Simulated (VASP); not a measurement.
# NaF: relaxation of the cell

NaF, Fm-3m (no. 225), 2 atoms in the cell. PBEsol; PAW potentials Na_sv_GW, F_GW (PBE set).

What the run is for: choice of potentials; Relaxation passes: 2.

## Input

INCAR.step1:
```
GGA      = PS             # functional
ISMEAR   = 0              # smearing method
SIGMA    = 0.03           # smearing width, eV
LWAVE    = False          # write WAVECAR
LCHARG   = False          # write CHGCAR
NSW      = 60             # ionic steps
PREC     = Accurate       # precision mode
LASPH    = True           # aspherical terms in the spheres
LREAL    = False          # projectors in reciprocal space
ALGO     = Normal         # electronic algorithm
EDIFF    = 1E-7           # SCF threshold, eV
NELM     = 120            # most SCF steps
GGA_COMPAT= False        
IBRION   = 2              # ionic algorithm
ISIF     = 3              # what is computed and relaxed
EDIFFG   = -0.005         # ionic threshold
NELMIN   = 4            
ENCUT    = 740            # plane-wave cutoff, eV
EFERMI   = MIDGAP        
```

INCAR.step3, as INCAR.step1 but for:
```
- NSW = 60
- IBRION = 2
- ISIF = 3
- EDIFFG = -0.005
- NELMIN = 4
+ ISIF = 2
```

KPOINTS:
```
k-points
0
Gamma
  8 8 8
```

POSCAR.step1:
```
NaF
1.0
    0.0000000000      2.3200000000      2.3200000000
    2.3200000000      0.0000000000      2.3200000000
    2.3200000000      2.3200000000      0.0000000000
Na F
1 1
Direct
    0.0000000000      0.0000000000      0.0000000000
    0.5000000000      0.5000000000      0.5000000000
```

Commands (each step's output is kept before the next begins):
```
cat potpaw_PBE.64/Na_sv_GW/POTCAR potpaw_PBE.64/F_GW/POTCAR > POTCAR
cp INCAR.step1 INCAR
cp POSCAR.step1 POSCAR
mpirun -np 1 vasp_std > vasp.out
cp CONTCAR POSCAR
mpirun -np 1 vasp_std > vasp.out
cp CONTCAR POSCAR
cp INCAR.step3 INCAR
mpirun -np 1 vasp_std > vasp.out
```

## Result

- Volume (A^3): 24.797
- Pressure left (GPa): 0.03
- Ionic steps: 4
- SCF steps in all: 53

Ionic steps (each pass sets up its plane waves anew for its first cell):

| Pass | Step | Energy (eV) | Volume (A^3/atom) | Pressure (GPa) | SCF steps |
|---|---|---|---|---|---|
| 1 | 1 | -10.78715 | 12.4872 | -0.33 | 13 |
| 1 | 2 | -10.78729 | 12.4406 | -0.16 | 7 |
| 1 | 3 | -10.78732 | 12.3984 | 0.01 | 7 |
| 2 | 4 | -10.78690 | 12.3984 | 0.03 | 13 |

The volume after each pass is 12.3984, 12.3984 A^3/atom.

VASP 6.6.1 took 115 s on 1 core (AMD EPYC 7R43 (Zen 3)), a shared host.
